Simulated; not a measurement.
## Energy, volume and coordination in Sn2HBr3

All numbers below come from an electronic-structure code, DFT PBE, scalar-relativistic, plane waves, PAW. Settings: cutoff 420 eV, Γ-centred meshes spaced at most about 0.3 Å⁻¹, and about 0.25 Å⁻¹ or finer for metals (2π included), Gaussian smearing. No spin polarisation.

These are static total energies at zero pressure. Rows are sorted by volume; energies count from the lowest form computed. Coordination counts Br or H atoms around Sn (for each partner element, those within 1.25 times its shortest distance or 1.15 times the sum of covalent radii, where it is the nearest in units of that sum or under 1.3; a plus sign parts groups by distance over the sum of covalent radii; a slash parts the counts of unlike sites).

```
row    form    source  atoms  coordination  V (Å³/atom)  gap on mesh (eV)  ΔE (meV/atom)
  1    Amm2  invented      6        Sn 6/8         29.5                 0            144
  2  P2_1/m  invented     12    Sn 1+3/5+2         31.4              1.59             24
  3    P3m1  invented      6        Sn 3/6         32.0              0.41              ?
  4      P1  invented      6        Sn 4/5         34.4              1.93              0
  5      Pm  invented      6        Sn 3/5         35.9              1.98             12
```

The cell of row 3:

```yaml
crystal:
  lattice:
    - [4.14720, 0.00000, 0.00000]
    - [-2.07360, 3.59158, 0.00000]
    - [0.00000, 0.00000, 12.90115]
  atoms:
    - { symbol: Sn, position: [0.33333, 0.66667, 0.72860] }
    - { symbol: Sn, position: [0.33333, 0.66667, 0.30346] }
    - { symbol: H, position: [0.00000, 0.00000, 0.34693] }
    - { symbol: Br, position: [0.66667, 0.33333, 0.58711] }
    - { symbol: Br, position: [0.66667, 0.33333, 0.16724] }
    - { symbol: Br, position: [0.00000, 0.00000, 0.86665] }
```

Task: Estimate the missing energy, and say where the row ranks.

Result: 102 meV/atom, which puts it above row 2 and below row 1. The shortest distance is 2.46 Å (Sn–H) in row 3 and 1.95 Å (Sn–H) in the lowest form (row 4).

An observed structure of this formula, if there is one, may be missing.

Weakly bound directions are ill-defined at this level, which has no dispersion term (P1, Pm, P2_1/m, P3m1, Amm2), and this can change margins and order among such cells. Kohn–Sham gaps at this level usually fall short of measured ones. With hydrogen, zero-point motion can shift such differences by 10 meV/atom or more. Cells relaxed within their symmetry can be saddle points. Some structure types and database cells were kept out of the candidates from the start, so a known form may be missing.
